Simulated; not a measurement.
These are results of DFT PBE, scalar-relativistic, plane waves, PAW, not measurements. The screen uses 420 eV, coarse Γ-centred meshes (up to 0.6 Å⁻¹ on the start cell), Gaussian smearing of 0.2 eV, tolerances of 0.08 eV/Å and 0.8 GPa and 16 steps at most, with the symmetry of each start kept. No spin polarisation. Energies are free energies per atom, good to about 0.1 eV/atom between metallic cells, end volumes are rough, and groups of ends are read at 0.1 Å.

Two trial cells of HfTe5Mo, not yet relaxed:

A.

```
CELL_PARAMETERS angstrom
6.55185 0.00000 0.00000
-3.27592 5.67407 0.00000
0.00000 0.00000 6.35536
ATOMIC_POSITIONS crystal
Hf 0.00000 0.00000 0.00000
Te 0.33333 0.66667 0.50000
Te 0.66667 0.33333 0.50000
Te 0.29290 0.00000 0.50000
Te 0.00000 0.29290 0.50000
Te 0.70710 0.70710 0.50000
Mo 0.00000 0.00000 0.50000
```

B.

```
CELL_PARAMETERS angstrom
3.70000 0.00000 0.00000
-1.85000 3.20429 0.00000
0.00000 0.00000 16.90000
ATOMIC_POSITIONS crystal
Hf 0.00000 0.00000 0.00000
Te 0.33333 0.66667 0.10400
Te 0.66667 0.33333 0.89600
Te 0.00000 0.00000 0.29900
Te 0.00000 0.00000 0.51200
Te 0.33333 0.66667 0.70400
Mo 0.33333 0.66667 0.40500
```

Question: Does the order of the two change on relaxation?

Answer: As given, B is lower by 6.14 eV/atom. Relaxed, B is lower by 0.92 eV/atom, so the order holds. A goes from P-62m at 33.8 Å³/atom to P-62m at 47.0 Å³/atom and gains 5.27 eV/atom. B goes from P3m1 at 28.6 Å³/atom to P3m1 at 28.4 Å³/atom and gains 0.04 eV/atom. The closest pair in A goes from Te–Mo at 1.92 Å to Hf–Mo at 2.48 Å. The closest pair in B goes from Hf–Te at 2.77 Å to Te–Mo at 2.75 Å. At the end: counting Te atoms around Hf and Mo (those within 1.25 times the shortest such distance or 1.15 times the sum of covalent radii), A has Hf 6, Mo 3 and B has Hf 6, Mo 6.

Weakly bound directions are ill-defined at this level, which has no dispersion term (P3m1), and this can change margins and order among such cells. Spin–orbit coupling, which can matter for Hf and Te, is left out.

Timing: of two of the runs behind this (PBE cell relaxation; inputs of 7 atoms), the shorter took 59 s of wall time and the longer 3.4 min, on one thread of Intel Xeon Platinum 8259CL (Skylake/Cascade Lake). Launch command: `dft run input.yaml --threads 1 --pin off --max-ram 2560MiB --backend cpu --events-out ev --progress --plain --runs-dir out`. The hosts were shared, and the program was a development build.
